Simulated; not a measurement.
**Charge transition levels of Cr started on a K site in cubic perovskite KTaO3**

Supercell of 40 atoms (a = 7.971 Å, b = 7.971 Å, c = 7.971 Å, α = 90.00°, β = 90.00°, γ = 90.00°), the single k point (¼, ¼, ¼) without its symmetry partners, the program with PAW and plane waves, without spin–orbit coupling. Each charge state was relaxed with PBEsol; where several starts ran, each row takes the lowest. The valence top and gap of the host come from its small cell on a dense mesh, with the band extrema sought between the mesh points, lined up by the mean potential. Energies hold the monopole and alignment terms (assumed dielectric constant 200) and put the Fermi level at the host's valence top.

PBEsol (host gap 2.13 eV):

```
charge  energy less that of q = +2 (eV)         moment (μB)  nearest atoms to the placed atom or the middle of the vacant sites (Å)
    +2                            0.000                 3.0                         O 1.87, O 2.03, O 2.03, O 2.04, O 2.04, Ta 2.81
    +1                            1.247                 4.0                         O 1.98, O 1.98, O 1.98, O 1.98, K 2.91, Ta 2.95
    0*                            4.379                 5.0                          O 2.33, O 2.33, O 2.34, O 2.35, O 2.85, O 2.86
   −1*                            6.782  2.0 (absolute 5.0)                         O 2.01, O 2.01, O 2.01, O 2.01, K 2.76, Ta 2.87
```

Question: Where do the PBEsol transition levels lie? A level (q/q′) is [E(q′) − E(q)]/(q − q′).

Answer: Among the charges computed, from the valence top: (+2/+1) at 1.25 eV; (+1/−1) at 2.77 eV (with a starred state), above the gap.

* the charge sits partly or wholly in a band of the host, so this cell can't place a level with this state, and a match or miss with it says little.

A level within a few tenths of an eV of an edge may be shallow, or near the edge only because that functional's gap is too small. A cell of this size at one k point can't place a shallow carrier.

Semilocal functionals tend to spread a hole or an electron that a hybrid traps.

Each state relaxed from few starts and may have missed a lower structure; the structure can change with the charge, also beyond the atoms listed.

The alignment term reaches 0.41 eV here, and the levels are uncertain by a good part of that.

The ideal cubic host may itself distort around the defect, which enters these energies.

By PBEsol the host's top filled band at this k point lies 0.18 eV below the valence top and its lowest empty band 0.80 eV above the conduction edge. A charge in those bands shifts the levels by as much, and the point-charge term doesn't apply to it.

A level outside the gap means that one of its two charge states isn't stable for a Fermi level in the gap, in this cell.

Chromium on the potassium site has one level inside the gap, (+2/+1) at 1.25 eV, somewhat above the middle. Counted against the K⁺ it replaces, the +2 state corresponds to Cr³⁺ and the +1 state to Cr²⁺. The moments of 3.0 and 4.0 μB fit high-spin d³ and d⁴, so the level is best read as the filling of a Cr 3d orbital rather than a host-band state. Of these two charges, Cr³⁺ is favoured for a Fermi level below it and Cr²⁺ above it.

In both states the shortest Cr–O distances are far below those of potassium in its ideal cage. Either ion is much too small for that cage and probably moves off centre to form proper bonds with part of the oxygen shell. The fourth d electron enters an orbital that is antibonding towards oxygen, which probably helps drive the rearrangement between the two charges. Whether Cr⁴⁺ takes over nearer the valence top remains open, since no charge above +2 was computed.

Cost: 11 timed runs behind this took 0.3 s to 2 min of wall time each (median 7.3 s), on 2 to 8 threads of Arm Neoverse V2 or Intel Xeon Platinum 8488C (where recorded), plus one NVIDIA GB300 GPU for 2 of the runs. Of these: PBEsol single point (7 runs), 0.3 to 22 s each on 2 to 8 threads, plus one NVIDIA GB300 GPU for 2 of the runs; PBEsol relaxation (3 runs, 40 atoms), 62 s to 2 min each on 7 to 8 threads. Launch command of the longest: `dft run in.yaml --threads 7 --pin off --max-ram 13300MiB --runs-dir r --events-out ev --progress --plain`. The times give a sense of scale, and aren't a controlled comparison. Some machines were shared, so the times are rough. The program was a development build.
